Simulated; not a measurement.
These are results of an electronic-structure code, DFT PBE, scalar-relativistic, plane waves, PAW, not measurements. Each cell gets a short relaxation within its symmetry: 420 eV, a coarse mesh through Γ, smearing of 0.2 eV, at most 16 steps to 0.08 eV/Å and 0.8 GPa. Magnetic atoms start with parallel moments. Energies are free energies per atom, good to some tens of meV/atom, end volumes are rough, and groups of ends are read at 0.1 Å.

Two unrelaxed guesses for KCu₄I:

A.

```xyz
6
Lattice="0.0000 4.2579 4.2579 4.2579 0.0000 4.2579 4.2579 4.2579 0.0000" Properties=species:S:1:pos:R:3 pbc="T T T"
K     0.0000    0.0000    0.0000
Cu    2.8234    2.8234    2.8234
Cu    1.4345    1.4345    2.8234
Cu    1.4345    2.8234    1.4345
Cu    2.8234    1.4345    1.4345
I     6.3868    6.3868    6.3868
```

B.

```xyz
6
Lattice="0.0000 3.9573 3.9573 3.9573 0.0000 3.9573 3.9573 3.9573 0.0000" Properties=species:S:1:pos:R:3 pbc="T T T"
K     0.0000    0.0000    0.0000
Cu    2.9746    4.9401    2.9746
Cu    2.9746    2.9746    4.9401
Cu    4.9401    4.9401    4.9401
Cu    4.9401    2.9746    2.9746
I     1.9787    1.9787    1.9787
```

**Question.** Compare their energies before and after the relaxation.

**Answer.** As given, B is lower by 1.12 eV/atom. Relaxed, both fall into the same structure. A goes from F-43m at 25.7 Å³/atom to F-43m at 18.8 Å³/atom and gains 1.14 eV/atom. B goes from F-43m at 20.7 Å³/atom to F-43m at 18.6 Å³/atom and gains 0.03 eV/atom. The closest pair in A goes from Cu–Cu at 1.96 Å to Cu–Cu at 2.69 Å. The closest pair in B goes from Cu–Cu at 2.78 Å to Cu–Cu at 2.69 Å. At the end, in A: K is surrounded by 12 Cu at 3.18 Å and 4 I at 3.32 Å; Cu is surrounded by 6 Cu at 2.69–2.74 Å, 3 I at 3.18 Å and 3 K at 3.18 Å; around I lie 12 Cu at 3.18 Å and 4 K at 3.32 Å. The lowest end among all the guesses of this search lies 0.26 eV/atom under the better of the two.

Spin–orbit coupling, which can matter for I, is left out. No Hubbard U is applied to the 3d shell of Cu. The starting moments died out in these cells; another start or a finer mesh might hold them.

Run times: of two of the runs behind this (PBE cell relaxation; inputs of 6 atoms), the shorter took 74 s of wall time and the longer 96 s, on one thread of Arm Neoverse V1. Launch command: `dft run input.yaml --threads 1 --pin off --max-ram 2560MiB --backend cpu --events-out ev --progress --plain --runs-dir out`. The hosts were shared, so the times are rough. The program was a development build.
